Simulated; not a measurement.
**LiAlO2 (ordering on rocksalt): the band gap by level of theory**

All numbers come from an electronic-structure code. These are computed values for a spin-unpolarised cell that may be hypothetical; none is a measurement.

Structure: an ordered 4-atom cell of LiAlO2 on the rocksalt lattice (R-3m), at its r2SCAN minimum. The symmetry is R-3m (No. 166, trigonal); a = 2.797 Å, c = 14.161 Å in the conventional setting, 7.99 Å³ an atom. Around Li lie 6 O at 2.10 Å; around Al lie 6 O at 1.91 Å; around O lie 3 Al at 1.91 Å and 3 Li at 2.10 Å.

```
CELL_PARAMETERS angstrom
1.39833 0.80732 4.72018
-1.39833 0.80732 4.72018
0.00000 -1.61465 4.72018
ATOMIC_POSITIONS crystal
Li 0.00000 0.00000 0.00000
Al 0.50000 0.50000 0.50000
O 0.23846 0.23846 0.23846
O 0.76154 0.76154 0.76154
```

Relaxed lattice by functional, symmetry kept:

| functional | k mesh | a (Å) | c (Å) | volume (Å³/atom) |
| --- | --- | --- | --- | --- |
| PBE | 10×10×10 | 2.826 | 14.349 | 8.27 |
| r2SCAN | 10×10×10 | 2.797 | 14.161 | 7.99 |
| PBEsol | 10×10×10 | 2.802 | 14.190 | 8.04 |
| LDA | 10×10×10 | 2.772 | 13.946 | 7.74 |
| HSE06 | 6×6×6 | 2.793 | 14.166 | 7.97 |

Band edges at fixed r2SCAN geometry:
```
                                    level    k mesh  gap (eV)      kind                  edges  least direct gap (eV)       rough cost
                                      LDA  10×10×10      6.49  indirect        Γ–S₀ (0.26) → Γ                   6.63   6 core-seconds
                                      PBE  10×10×10      6.55  indirect        Γ–S₀ (0.29) → Γ                   6.68   8 core-seconds
                                   r2SCAN  10×10×10      7.47  indirect        Γ–S₀ (0.26) → Γ                   7.60  17 core-seconds
                                  r2SCANh     8×8×8      8.39  indirect        Γ–S₀ (0.26) → Γ                   8.51  11 core-minutes
                                    HSE06     8×8×8      8.42  indirect        Γ–S₀ (0.26) → Γ                   8.53   8 core-minutes
                                 DDH-PBE0     8×8×8      9.98  indirect        Γ–S₀ (0.26) → Γ                  10.09   8 core-minutes
                                     PBE0     8×8×8      9.18  indirect        Γ–S₀ (0.26) → Γ                   9.29   7 core-minutes
                             Hartree-Fock     8×8×8     17.89  indirect        Γ–S₀ (0.26) → Γ                  17.93   8 core-minutes
 G0W0@PBE (95 empty bands, 120 eV, 6×6×6)     6×6×6      9.24         –  F–Γ (0.67) → Γ (mesh)                      –   6 core-minutes
G0W0@PBE (236 empty bands, 220 eV, 6×6×6)     6×6×6      9.45         –  F–Γ (0.67) → Γ (mesh)                      –  30 core-minutes
```
PBE: smearing of 0.02 eV; the others have fixed occupations.
Wave cutoffs: 420 eV, 500 eV (r2SCAN, r2SCANh).
Points off the special ones are mesh points or PBE's searched band edges, reused at the other levels.
The G0W0 gap is PBE's gap over the path plus the quasiparticle shift read on the mesh. G0W0 values are finite-basis, finite-mesh values.
Costs come from shared machines and give only the order; PBE's includes the band path. The runs had 2 threads of Arm Neoverse N1, on a shared host.

With HSE06 the valence top lies at Γ–S₀ (0.26 of the way from Γ) and the conduction bottom at Γ, 8.42 eV higher; the smallest vertical gap, at Γ, is 8.53 eV. With r2SCAN, at Γ the top three valence levels group as 2+1 from the top, spread over 37 meV.

r2SCAN covers 49 % of the step from PBE to HSE06, while HSE06 needs about 27 times r2SCAN's cost (on a coarser mesh). Among these functionals the gap stays indirect.

r2SCAN (ground state on 8×8×8): ε∞: 2.96 along x and y, 2.80 along z. Born charges, averaged over directions: Li +1.11, Al +2.73, O -1.92 e. PBE (ground state on 8×8×8): The electronic dielectric tensor ε∞ is 3.14 along x and y, 2.95 along z. Born charges, averaged over directions: Li +1.12, Al +2.72, O -1.92 e.

On the PBEsol cell (a = 2.802 Å, c = 14.190 Å), with PBEsol: The zone-centre optical frequencies run from 251 to 716 cm⁻¹, none imaginary (the rest of the zone wasn't tested). With the long-range field the highest mode reaches 828 cm⁻¹. The electronic dielectric tensor ε∞ is 3.18 along x and y, 2.99 along z. With the ions relaxed, ε⁰ is 12.4 along x and y, 10.0 along z. Born charges, averaged over directions: Li +1.12, Al +2.72, O -1.92 e.

The splittings at Γ are without spin-orbit coupling, which regroups them where it is of like size or larger.
